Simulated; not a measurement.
Trial structure of Ti3WN4, not yet relaxed:

```cif
data_structure
_symmetry_space_group_name_H-M 'P-6m2'
_symmetry_Int_Tables_number 187
_cell_length_a 3.1021
_cell_length_b 3.1021
_cell_length_c 12.1508
_cell_angle_alpha 90.000
_cell_angle_beta 90.000
_cell_angle_gamma 120.000
_cell_volume 101.26
loop_
_atom_site_label
_atom_site_type_symbol
_atom_site_symmetry_multiplicity
_atom_site_Wyckoff_symbol
_atom_site_fract_x
_atom_site_fract_y
_atom_site_fract_z
_atom_site_occupancy
Ti1 Ti 2 g 0.00000 0.00000 0.75000 1
Ti2 Ti 1 b 0.00000 0.00000 0.50000 1
W1 W 1 a 0.00000 0.00000 0.00000 1
N1 N 2 i 0.66667 0.33333 0.62500 1
N2 N 2 i 0.66667 0.33333 0.87500 1
```

Level of theory: DFT PBE, scalar-relativistic, plane waves, PAW. Plane waves to 420 eV, a k mesh through Γ of 6×6×2 on the computed 8-atom cell and Gaussian smearing (0.10 eV); collinear spin from starting moments 1.0 1.0 1.0 0.0 0.0 0.0 0.0 0.0 μB.

The zero of energy is the elements' standard structures at the same level (N₂ as a molecule); no fitted shifts are applied.

Question: How far from equilibrium is it?

Answer: The pressure is -42.3 GPa (the mean over three directions, positive in compression), the largest force is 1.43 eV/Å, and the energy is −0.70 eV/atom against the elements. The shortest distance is 2.35 Å.

Question: Is it a good guess?

Answer: A rough one: relaxing gains about 0.49 eV/atom (the start's value is from the coarse mesh, so the gain is rough) in 13 ionic steps and ends at −1.19 eV/atom on the finer mesh. The symmetry stays P-6m2 (No. 187). The volume per atom shrinks by 21.5 %, from 12.7 to 9.9 Å³. The shortest distance goes from 2.35 Å (Ti–N and W–N) to 2.12 Å (Ti–N). Conventional cell: a = 2.883 Å, c = 11.046 Å. Ti on a site of symmetry 3m is surrounded by 6 N at 2.12–2.24 Å, 1 Ti at 2.68 Å, 1 W at 2.84 Å and 6 Ti at 2.88 Å; W is surrounded by 6 N at 2.14 Å, 2 Ti at 2.84 Å and 6 W at 2.88 Å; N on its first site is surrounded by 6 Ti at 2.12–2.16 Å; 2 more sites not described.

The last run used collinear spin, a 12×12×4 mesh (in the run's order of axes) for its 8-atom cell and Gaussian smearing of 0.10 eV. These runs have no spin–orbit coupling, which can matter for W. The magnetic state reached may not be the lowest. The relaxation can't lower the symmetry of the start, and the grade says only how near the guess is to its own end. Symmetry constrained the relaxation, so the result can be a saddle point. Another cell of Ti3WN4 relaxed alike but without spin, in I4/mmm, lies 82 meV/atom lower, so this cell isn't the stable form at this level.

Wall time of the runs with 8 atoms in the input, where recorded: PBE single point, 30 s; PBE cell relaxation (3 runs), 2.7 to 7.4 min each. They ran on one thread of Arm Neoverse V1. Launch command: `dft run input.yaml --threads 1 --pin off --max-ram 2560MiB --backend cpu --events-out ev --progress --plain --runs-dir out`. Each time covers all that its run computed. The hosts were shared, and the program was a development build.
